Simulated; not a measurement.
Input and command of a plane-wave DFT calculation:

```yaml
crystal:
  lattice:
    - [3.4013613787, 0.0, 0.0]
    - [0.0, 3.4013613787, 0.0]
    - [0.0, 0.0, 3.4013613787]
  atoms:
    - { symbol: Se, position: [0.0, 0.0, 0.0] }
    - { symbol: O, position: [0.0, 0.5, 0.5], spin: 0.85 }
    - { symbol: O, position: [0.5, 0.0, 0.5], spin: 0.85 }
    - { symbol: O, position: [0.5, 0.5, 0.0], spin: 0.85 }
basis:
  ecutwfc: 420
kpoints:
  mp_grid: { grid: [14, 14, 14] }
hamiltonian:
  xc: pbe
scf:
  occupations: { method: gaussian, width: 0.1 }
output:
  forces: true
  stress: true
  eigenvalues: true
  populations: true
magnetization:
  spin_polarized: true
relax:
  adjacent_minimum: "off"
  f_tol: 0.01
  max_steps: 80
  cell: { stress_tol: 0.05 }
```

```bash
dft run input.yaml --threads 1 --pin off --max-ram 2560MiB --backend cpu --events-out ev --progress --plain --runs-dir out
```

Processor: Intel(R) Xeon(R) 6975P-C (Granite Rapids), 1 thread, on a host shared with other jobs.

Question: Estimate time, memory and problem size.

Answer: About 24 s on 1 thread of Intel(R) Xeon(R) 6975P-C (Granite Rapids), on a shared host, peak memory 0.5 GiB. It solves 23 bands at 120 k points (the mesh reduced by the symmetry that the task leaves, which can be less than the crystal's) with about 751 plane waves (on the last cell), in 31 SCF iterations over 4 ionic steps.
